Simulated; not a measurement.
Computed with an electronic-structure code, DFT PBE, scalar-relativistic, plane waves, PAW. Plane waves to 420 eV, a 6×6×6 mesh through Γ for the 6-atom cell and 0.02 eV Gaussian smearing; no spin polarisation.

Formation energies are uncorrected and refer to the elements' standard structures at the same level (N₂ as a molecule).

Question: Suggest a trial structure for an orthorhombic wide-gap insulator made of Al, B and N, with a gap near 3.2 eV, a formation energy near −1.00 eV/atom and about 12 Å³ per atom, in a cell of 6 atoms. Its symmetry should be Fmm2 (No. 42).

Answer: AlB2N3, space group Fmm2 (No. 42). Al has 3 N at 1.79–1.80 Å; around B lie 3 N at 1.46–1.47 Å; around N on a site of symmetry mm2 lie 2 B at 1.47 Å and 1 Al at 1.80 Å; N on a site of symmetry m is surrounded by 2 B at 1.46 Å and 1 Al at 1.79 Å.

```xyz
6
Lattice="0.0000 4.0744 2.3502 3.6300 0.0000 2.3502 3.6300 4.0744 0.0000" Properties=species:S:1:pos:R:3 pbc="T T T"
Al    3.6300    4.0744    1.5697
B     3.6300    1.3626    1.5657
B     3.6300    6.7862    1.5657
N     3.6300    4.0744    4.4721
N     3.6300    5.6293    2.4641
N     3.6300    2.5196    2.4641
```

* Volume per atom: 11.6 Å³
* Density: 2.2 g/cm³
* Formation energy: −1.003 eV/atom
* Gap on the 6×6×6 mesh of the 6-atom cell: 3.22 eV

The cell was found from a structure generator's guess, not taken from experiment. The answer needn't be unique; the calculation gave this one.

Weakly bound directions are ill-defined at this level, which has no dispersion term. Kohn–Sham gaps at this level usually fall short of measured ones. Symmetry constrained the relaxation, so the result can be a saddle point. Another cell of AlB2N3 relaxed alike, in Cm, lies 82 meV/atom lower, so this cell isn't the stable form at this level.

Wall time of the runs with 6 atoms in the input, where recorded: PBE single point, 4.3 s; PBE cell relaxation (3 runs), 28 to 54 s each. They ran on one thread of Arm Neoverse V2. Launch command: `dft run input.yaml --threads 1 --pin off --max-ram 2560MiB --backend cpu --events-out ev --progress --plain --runs-dir out`. Each time covers all that its run computed. The hosts were shared, so the times are rough. The program was a development build.
